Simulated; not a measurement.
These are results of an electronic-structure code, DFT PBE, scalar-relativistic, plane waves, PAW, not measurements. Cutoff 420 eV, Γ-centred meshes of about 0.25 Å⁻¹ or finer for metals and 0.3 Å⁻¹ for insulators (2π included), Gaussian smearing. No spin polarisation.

Temperature and zero-point effects are left out.

Compare these two cells of HfNb3O3, each relaxed at this level.

A.

Space group P-62m (No. 189). a = 5.536 Å, b = 5.536 Å, c = 3.992 Å, α = 90.00°, β = 90.00°, γ = 120.00°
| atom | site | symmetry | x | y | z |
| --- | --- | --- | --- | --- | --- |
| Hf | 1a | -62m | 0.0000 | 0.0000 | 0.0000 |
| Nb | 3g | m2m | 0.5593 | 0.5593 | 0.5000 |
| O | 3f | m2m | 0.0000 | 0.3871 | 0.0000 |

B.

Space group P4/mmm (No. 123). a = 4.442 Å, b = 4.442 Å, c = 4.440 Å, α = 90.00°, β = 90.00°, γ = 90.00°
```json
{"atom": "Hf", "site": "1a", "symmetry": "4/mmm", "x": "0.0000", "y": "0.0000", "z": "0.0000"}
{"atom": "Nb", "site": "2e", "symmetry": "mmm.", "x": "0.5000", "y": "0.0000", "z": "0.5000"}
{"atom": "Nb", "site": "1c", "symmetry": "4/mmm", "x": "0.5000", "y": "0.5000", "z": "0.0000"}
{"atom": "O", "site": "2f", "symmetry": "mmm.", "x": "0.5000", "y": "0.0000", "z": "0.0000"}
{"atom": "O", "site": "1d", "symmetry": "4/mmm", "x": "0.5000", "y": "0.5000", "z": "0.5000"}
```

Problem. Which is lower in energy, and by how much?

Solution. B is lower, by 51 meV/atom. A has space group P-62m (No. 189), 15.1 Å³/atom and no gap on its mesh; B has space group P4/mmm (No. 123), 12.5 Å³/atom and no gap. Counting O atoms around Hf and Nb (those within 1.25 times the shortest such distance or 1.15 times the sum of covalent radii; a slash parts the counts of unlike sites), A has Hf 3, Nb 2 and B has Hf 4, Nb 4/6. The denser one is the lower, and pressure would at first widen the difference. In A, Hf has 3 O at 2.14 Å, 6 Nb at 3.15 Å, 3 O at 3.39 Å and 6 Nb at 3.68 Å; Nb is surrounded by 2 O at 2.02 Å, 4 Nb at 2.83 Å, 2 Hf at 3.15 Å, 4 O at 3.40 Å, 4 O at 3.63 Å and 2 Hf at 3.68 Å; around O lie 2 Nb at 2.02 Å and 1 Hf at 2.14 Å. In B, Hf is surrounded by 4 O at 2.22 Å and 12 Nb at 3.14 Å; around Nb on a site of symmetry mmm lie 4 O at 2.22 Å, 4 Hf at 3.14 Å and 8 Nb at 3.14 Å; O on a site of symmetry mmm is surrounded by 4 Nb at 2.22 Å and 2 Hf at 2.22 Å; 2 more sites not described. Both come from trial cells of a structure search, whose lowest cell (Cm, 14.8 Å³/atom) lies 90 meV/atom below the lower of the two.

Spin–orbit coupling, which can matter for Hf, is left out. In P-62m, P4/mmm an odd number of electrons in the primitive cell allows no gap without spin; a larger cell or a magnetic state could open one. A magnetic state wasn't ruled out in cells without spin, among them P-62m. Cells relaxed within their symmetry can be saddle points. Some types were kept out of the candidates beforehand, so the set may lack a known form.

Time and hardware: 3 of the runs behind this (PBE cell relaxation; inputs of 7 atoms) took 80 s to 8.2 min of wall time each, on one thread of Intel Xeon at 2.7 GHz. Launch command: `dft run input.yaml --threads 1 --pin off --max-ram 2560MiB --backend cpu --events-out ev --progress --plain --runs-dir out`. The hosts were shared with other jobs. The program was a development build.
